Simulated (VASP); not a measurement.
## VASP 6.6.1, PBE single-point calculation, Cu2O (strained antifluorite)

INCAR

```
GGA = PE
NBANDS = 21
ISIF = 2
ENCUT = 520
ISMEAR = -1
NSW = 0
LREAL = .FALSE.
LWAVE = .FALSE.
NELM = 120
LELF = .TRUE.
LCHARG = .TRUE.
IBRION = -1
PREC = Accurate
EDIFF = 1E-7
LASPH = .TRUE.
SIGMA = 0.02
```

KPOINTS

```
KPOINTS created by Atomic Simulation Environment
0
Gamma
8 8 8
0 0 0
```

KPOINTS_OPT

```
special points
8
Reciprocal
0.0000000000 0.0000000000 0.0000000000 1
0.5000000000 0.0000000000 0.5000000000 1
0.6250000000 0.2500000000 0.6250000000 1
0.3750000000 0.3750000000 0.7500000000 1
0.5000000000 0.5000000000 0.5000000000 1
0.5000000000 0.2500000000 0.7500000000 1
0.0000000000 0.0000000000 0.5000000000 1
0.0000000000 0.2223310000 0.2223310000 1
```

POSCAR

```
O  Cu
 1.0000000000000000
     0.0000000000000000    2.5465465617000000    2.4446846993000002
     2.5465465617000000    0.0000000000000000    2.4446846993000002
     2.5465465617000000    2.5465465617000000    0.0000000000000000
 O   Cu
   1   2
Cartesian
  0.0000000000000000  0.0000000000000000  0.0000000000000000
  1.2732732808499998  1.2732732808499998  1.2223423496499999
  3.8198198425500007  3.8198198425500007  3.6670270489500005
```

VASP ran with the recommended PBE PAW datasets (28 valence electrons in the cell).

Command

```
mpirun -np 1 vasp_std
```

From OUTCAR

```
k-points           NKPTS =     59   k-points in BZ     NKDIM =     59   number of bands    NBANDS=     21

   NELECT =      28.0000    total number of electrons

   dimension x,y,z NGX =    28 NGY =   28 NGZ =   28
   dimension x,y,z NGXF=    56 NGYF=   56 NGZF=   56

  energy-cutoff  :      520.00
  volume of cell :       31.71
      direct lattice vectors                 reciprocal lattice vectors
     0.000000000  2.546546562  2.444684699    -0.196344338  0.196344338  0.204525353
     2.546546562  0.000000000  2.444684699     0.196344338 -0.196344338  0.204525353
     2.546546562  2.546546562  0.000000000     0.196344338  0.196344338 -0.204525353

 k-points in reciprocal lattice and weights: KPOINTS created by Atomic Simulation Env
   0.00000000  0.00000000  0.00000000       0.002
   0.12500000 -0.00000000  0.00000000       0.016
   0.25000000 -0.00000000  0.00000000       0.016
   0.37500000  0.00000000  0.00000000       0.016
   0.50000000 -0.00000000  0.00000000       0.008
   0.12500000  0.12500000  0.00000000       0.004
   0.25000000  0.12500000  0.00000000       0.016
   0.37500000  0.12500000  0.00000000       0.016
   ...

 E-fermi :   6.5540

 k-point     1 :       0.0000    0.0000    0.0000
  band No.  band energies     occupation
      1     -12.8574      2.00000
      2       0.8047      2.00000
      3       0.8047      2.00000
      4       0.9224      2.00000
      5       3.1175      2.00000
      6       3.4595      2.00000
      7       3.4818      2.00000
      8       5.5529      2.00000
      9       5.6537      2.00000
     10       5.6537      2.00000
     11       6.1017      2.00000
     12       6.2370      2.00000
     13       6.4392      1.99357
     14       6.4393      1.99357
     15       6.6236      0.05986
     16      14.4579      0.00000
     17      14.7267      0.00000
     18      14.7267      0.00000
     19      20.9988      0.00000
     20      20.9988      0.00000
     21      22.0390      0.00000

 k-point     2 :       0.1250   -0.0000    0.0000
  band No.  band energies     occupation
      1     -12.7988      2.00000
      2       0.4239      2.00000
      3       0.8442      2.00000
      4       0.9355      2.00000
      5       3.3965      2.00000
      6       3.5293      2.00000
      7       3.9583      2.00000
      8       5.3715      2.00000
      9       5.5271      2.00000
     10       5.5462      2.00000
     11       5.9572      2.00000
     12       6.0631      2.00000
     13       6.4635      1.97852
     14       6.4671      1.97430
     15       6.5909      0.27242
     16      13.6417      0.00000
     17      14.9079      0.00000
     18      14.9689      0.00000
     19      20.3137      0.00000
     20      20.3796      0.00000
     21      21.2966      0.00000

 k-point     3 :       0.2500   -0.0000    0.0000
  band No.  band energies     occupation
      1     -12.6543      2.00000
      2      -0.1586      2.00000
      3       0.9415      2.00000
      4       1.0528      2.00000
      5       3.6624      2.00000
      6       3.7401      2.00000
      7       4.9544      2.00000
      8       5.0789      2.00000
      9       5.2823      2.00000
     10       5.2863      2.00000
     11       5.5899      2.00000
     12       5.6295      2.00000
     13       6.4810      1.94926
     14       6.5236      1.64108
     15       6.5625      0.79133
     16      12.0549      0.00000
     17      15.4003      0.00000
     18      15.5995      0.00000
     19      19.5002      0.00000
     20      19.8518      0.00000
     21      20.4870      0.00000

 k-point     4 :       0.3750    0.0000    0.0000
  band No.  band energies     occupation
      1     -12.5060      2.00000
      2      -0.5130      2.00000
      3       1.0419      2.00000
      4       1.1795      2.00000
      5       4.0372      2.00000
      6       4.0753      2.00000
      7       4.6211      2.00000
      8       5.0030      2.00000
      9       5.0168      2.00000
     10       5.1247      2.00000
     11       5.1436      2.00000
     12       5.3878      2.00000
     13       6.5736      0.54459
     14       6.5746      0.52593
     15       7.0361      0.00000
     16      10.9347      0.00000
     17      15.5494      0.00000
     18      16.0376      0.00000
     19      19.0761      0.00000
     20      20.1342      0.00000
     21      20.5089      0.00000

 k-point     5 :       0.5000   -0.0000    0.0000
  band No.  band energies     occupation
      1     -12.4432      2.00000
      2      -0.6216      2.00000
      3       1.0847      2.00000
      4       1.2346      2.00000
      5       4.3579      2.00000
      6       4.3765      2.00000
      7       4.5084      2.00000
      8       4.7485      2.00000
      9       4.8166      2.00000
     10       4.8768      2.00000
     11       4.9116      2.00000
     12       5.2499      2.00000
     13       6.5796      0.43454
     14       6.5934      0.24405
     15       7.5185      0.00000
     16      10.5198      0.00000
     17      15.5306      0.00000
     18      16.1127      0.00000
     19      18.9521      0.00000
     20      20.4793      0.00000
     21      20.8174      0.00000

 k-point     6 :       0.1250    0.1250    0.0000
  band No.  band energies     occupation
      1     -12.7758      2.00000
      2       0.3663      2.00000
      3       0.8714      2.00000
      4       0.8714      2.00000
      5       3.4907      2.00000
      6       3.5157      2.00000
      7       4.1665      2.00000
      8       5.3736      2.00000
      9       5.3736      2.00000
     10       5.5648      2.00000
     11       5.8020      2.00000
     12       6.0943      2.00000
     13       6.4939      1.90572
     14       6.4939      1.90571
     15       6.5422      1.28693
     16      13.9953      0.00000
     17      14.5603      0.00000
     18      14.5603      0.00000
     19      19.1454      0.00000
     20      22.1101      0.00000
     21      22.1101      0.00000

 k-point     7 :       0.2500    0.1250    0.0000
  band No.  band energies     occupation
      1     -12.6583      2.00000
      2      -0.0837      2.00000
      3       0.9572      2.00000
      4       0.9594      2.00000
      5       3.6378      2.00000
      6       3.7247      2.00000
      7       5.0376      2.00000
      8       5.0552      2.00000
      9       5.1403      2.00000
     10       5.3092      2.00000
     11       5.5118      2.00000
     12       5.9136      2.00000
     13       6.3986      1.99915
     14       6.5000      1.87389
     15       6.6033      0.15664
     16      12.7230      0.00000
     17      14.6757      0.00000
     18      15.1739      0.00000
     19      17.9772      0.00000
     20      21.5995      0.00000
     21      22.0403      0.00000

 k-point     8 :       0.3750    0.1250    0.0000
  band No.  band energies     occupation
      1     -12.5121      2.00000
      2      -0.3890      2.00000
      3       1.0124      2.00000
      4       1.0579      2.00000
      5       3.8939      2.00000
      6       4.0038      2.00000
      7       4.7354      2.00000
      8       4.7957      2.00000
      9       4.9180      2.00000
     10       5.3106      2.00000
     11       5.4451      2.00000
     12       5.5138      2.00000
     13       6.3084      1.99999
     14       6.5141      1.76030
     15       7.2596      0.00000
     16      11.4391      0.00000
     17      14.9951      0.00000
     18      15.3363      0.00000
     19      18.1716      0.00000
     20      21.0336      0.00000
     21      21.6719      0.00000

 k-point     9 :       0.5000    0.1250    0.0000
  band No.  band energies     occupation
      1     -12.4236      2.00000
      2      -0.4844      2.00000
      3       1.0205      2.00000
      4       1.1053      2.00000
      5       4.1171      2.00000
      6       4.2418      2.00000
      7       4.3982      2.00000
      8       4.7463      2.00000
      9       4.7825      2.00000
     10       5.1197      2.00000
     11       5.1486      2.00000
     12       5.2536      2.00000
     13       6.3579      1.99989
     14       6.4927      1.91092
     15       8.1213      0.00000
     16      10.6636      0.00000
     17      15.0072      0.00000
     18      15.3703      0.00000
     19      18.8206      0.00000
     20      21.0986      0.00000
     21      21.1420      0.00000

 ...

  Total        2.3540205      2.3540205      2.8855173      0.0000000      0.0000000      0.0000000
  in kB      118.9500777    118.9500777    145.8069307      0.0000000      0.0000000      0.0000000
  external PRESSURE =     127.9023620 kB  Pullay stress =       0.0000000 kB

 POSITION                                       TOTAL-FORCE (eV/Angst)
 -----------------------------------------------------------------------------------
      0.00000      0.00000      0.00000         0.000000      0.000000      0.000000
      1.27327      1.27327      1.22234         0.000000      0.000000      0.000000
      3.81982      3.81982      3.66703        -0.000000     -0.000000     -0.000000
 -----------------------------------------------------------------------------------
    total drift:                                0.000000      0.000000      0.000000

  FREE ENERGIE OF THE ION-ELECTRON SYSTEM (eV)
  ---------------------------------------------------
  free  energy   TOTEN  =       -11.9794864818 eV

  energy  without entropy=      -11.9736763938  energy(sigma->0) =      -11.97658144
```

- gap between bands v and c: -0.22 eV (bands overlap: a metal)
- least direct gap: 0.02 eV
- pressure: 12.8 GPa

Band v is the last that the valence electrons fill when counted band by band, and c is the next.

The run took about 51 s on one core of a shared host (Intel Xeon Platinum 8488C) and held 0.2 GiB at most.
